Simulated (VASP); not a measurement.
# Settings for Bi: self-consistent run

Bi, R-3m (no. 166), 2 atoms in the cell. HSE06; PAW potentials Bi_d (PBE set). VASP 6.6.1. The cell is changed on purpose: last atom moved by 0.04 Å along z, cell strained by +1.0% along z.

Wanted: energy within 2 meV/atom; forces within 0.01 eV/Å; stress within 0.2 GPa.

What the run is for: all.

POSCAR:
```
Bi
1.0
    2.2675000000      1.3091417354      3.9773800000
   -2.2675000000      1.3091417354      3.9773800000
    0.0000000000     -2.6182834708      3.9773800000
Bi
2
Direct
    0.7660000000      0.7660000000      0.7660000000
    0.2373858100      0.2373858100      0.2373858100
```

The series start from Plane-wave cutoff (eV): 320; Smearing width (eV): 0.07; k-point mesh: 4 × 4 × 4; FFT grid for exact exchange (PRECFOCK): Normal; Electronic threshold (eV): 1e-6; Bands in all (NBANDS): 25; Aspherical gradient terms in the spheres (LASPH): yes. Each series keeps the choices made before it, and each single choice may use up half of a tolerance. Times cover all steps of a run.

## Plane-wave cutoff (eV)

| Plane-wave cutoff (eV) | Energy less reference (meV/atom) | Forces, largest deviation (eV/Å) | Stress, largest deviation (GPa) | Time (s) |
|---|---|---|---|---|
| 240 | 4.6 | 0.003 | 1.29 | 566 |
| 280 | -0.1 | 0.003 | 0.13 | 598 |
| 320 | 0.7 | 0.001 | 0.59 | 968 |
| 370 | 1.1 | 0.000 | 0.27 | 966 |
| 440 | -0.2 | 0.000 | 0.06 | 1590 |
| 550 (reference) | 0.0 | 0.000 | 0.00 | 1584 |

Chosen: 440, the loosest value from which every tighter one stays within half of the tolerance.

## Smearing width (eV)

| Smearing width (eV) | Energy less reference (meV/atom) | Forces, largest deviation (eV/Å) | Stress, largest deviation (GPa) | Time (s) |
|---|---|---|---|---|
| 0.3 | 0.2 | 0.017 | 0.33 | 1620 |
| 0.2 | 0.7 | 0.004 | 0.22 | 1643 |
| 0.15 | 0.6 | 0.001 | 0.13 | 1511 |
| 0.1 | 0.2 | 0.001 | 0.04 | 1616 |
| 0.07 | 0.0 | 0.000 | 0.01 | 1590 |
| 0.04 (reference) | 0.0 | 0.000 | 0.00 | 1644 |

Chosen: 0.1.

These runs use the 4 × 4 × 4 mesh, and narrower widths need denser meshes.

## All choices together

| Input | Energy less reference (meV/atom) | Forces, largest deviation (eV/Å) | Stress, largest deviation (GPa) | Time (s) |
|---|---|---|---|---|
| the program's defaults (naive) | -0.5 | 0.016 | 1.40 | 175 |
| chosen settings | 0.1 | 0.001 | 0.07 | 1616 |
| reference settings throughout | 0.0 | 0.000 | 0.00 | 1679 |

The chosen settings stay within the tolerance of the reference run, but the reference itself isn't shown to be converged in: k-point mesh, Electronic threshold (eV), Bands in all (NBANDS).

Values of the reference run: Forces: 0, 0, 0.5152, 0, 0, -0.5152 eV/Å; Stress: -0.4553, 0, 0, 0, -0.4553, 0, 0, 0, -0.7878 GPa.

## The input

INCAR.step1:
```
SYSTEM = Bi
ISMEAR = 0
SIGMA = 0.1
LWAVE = .True.
LCHARG = .False.
ISIF = 2
PREC = Accurate
LASPH = .True.
LREAL = .False.
ALGO = Normal
EDIFF = 1E-5
NELM = 120
GGA_COMPAT = .False.
ENCUT = 440
GGA = PE
KPAR = 2
NBANDS = 25
```

INCAR.step2, as INCAR.step1 but for:
```
- LWAVE = .True.
- EDIFF = 1E-5
+ LHFCALC = .True.
+ HFSCREEN = 0.2
+ LWAVE = .False.
+ EDIFF = 1E-6
+ PRECFOCK = Normal
+ ISTART = 1
```

KPOINTS:
```
Automatic mesh
0
Gamma
  4 4 4
  0 0 0
```

Commands (each step's output is kept before the next begins):
```
cat potpaw_PBE.64/Bi_d/POTCAR > POTCAR
cp INCAR.step1 INCAR
mpirun -np 2 vasp_std > vasp.out
cp INCAR.step2 INCAR
mpirun -np 2 vasp_std > vasp.out
```

The chosen input took VASP 6.6.1 1616 s on 2 cores (AMD EPYC 7R13 (Zen 3)), a shared host.

## An input that fails: mixing far too strong

VASP's message: ERROR FEXCP: supplied Exchange-correletion table is too small, maximal index : 4294.

Changes against the starting input:
```
- NELM = 120
+ NELM = 87
+ IMIX = 1
+ AMIX = 2.5
+ BMIX = 0.0001
```
